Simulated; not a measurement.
Computed with DFT PBE, scalar-relativistic, plane waves, PAW, and for the lanthanide a 4f-in-core norm-conserving potential. All cells share a 690 eV cutoff and Γ-centred k meshes spaced at most about 0.3 Å⁻¹ (about 0.25 or finer for metals, 2π included). No spin polarisation.

These are static total energies at zero pressure.

Compare these two cells of Tb3YPb, each relaxed at this level.

A.

```
CELL_PARAMETERS angstrom
4.89478 0.00000 0.00000
0.00000 4.89478 0.00000
0.00000 0.00000 7.09016
ATOMIC_POSITIONS crystal
Tb 0.50000 0.50000 0.15381
Tb 0.00000 0.50000 0.45816
Tb 0.50000 0.00000 0.45816
Y 0.00000 0.00000 0.02713
Pb 0.50000 0.50000 0.74465
```

B.

```
CELL_PARAMETERS angstrom
5.35413 0.00000 0.00000
-2.67706 4.63681 0.00000
0.00000 0.00000 6.56730
ATOMIC_POSITIONS crystal
Tb 0.00000 0.00000 0.92770
Tb 0.33333 0.66667 0.37675
Tb 0.66667 0.33333 0.64876
Y 0.33333 0.66667 0.89618
Pb 0.66667 0.33333 0.15062
```

Problem. Which form is favoured at zero pressure, and by what margin per atom?

Solution. B is lower, by 36 meV/atom. A has space group P4mm (No. 99), 34.0 Å³/atom and no gap on its mesh; B has space group P3m1 (No. 156), 32.6 Å³/atom and no gap. Counting all near atoms (those within 1.25 times the shortest distance at each site; a plus sign parts nearer from farther groups; a slash parts the counts of unlike sites), A has Tb 1+8/8+2, Y 12, Pb 5 and B has Tb 8/3+6/11, Y 11, Pb 11. The denser one is the lower, and pressure would at first widen the difference. Even the lower one lies +0.07 eV/atom against the reference forms of the elements (uncorrected), so neither is stable at this level. In A, Tb on a site of symmetry 4mm is surrounded by 1 Pb at 2.90 Å, 4 Tb at 3.26 Å and 4 Y at 3.58 Å; around Y lie 4 Tb at 3.58 Å, 4 Tb at 3.92 Å and 4 Pb at 4.00 Å; Pb is surrounded by 1 Tb at 2.90 Å, 4 Tb at 3.18 Å and 4 Y at 4.00 Å; 1 more site not described. In B, Tb on its first site has 3 Y at 3.10 Å, 3 Pb at 3.42 Å and 3 Tb at 3.59 Å; Y has 4 Tb at 3.10–3.16 Å, 4 Tb at 3.41–3.49 Å and 3 Pb at 3.51 Å; Pb has 8 Tb at 3.27–3.43 Å and 3 Y at 3.51 Å; 2 more sites not described. Both come from invented guesses. The lowest form computed isn't among them: it has space group P4mm (No. 99), 33.0 Å³/atom and lies 32 meV/atom below the best shown.

Spin–orbit coupling, which can matter for Pb, is left out. Cells relaxed within their symmetry can be saddle points. Some structure types and database cells were kept out of the candidates from the start, so a known form may be missing.

The lanthanide is trivalent by construction, without f bands, f moments or other valences.
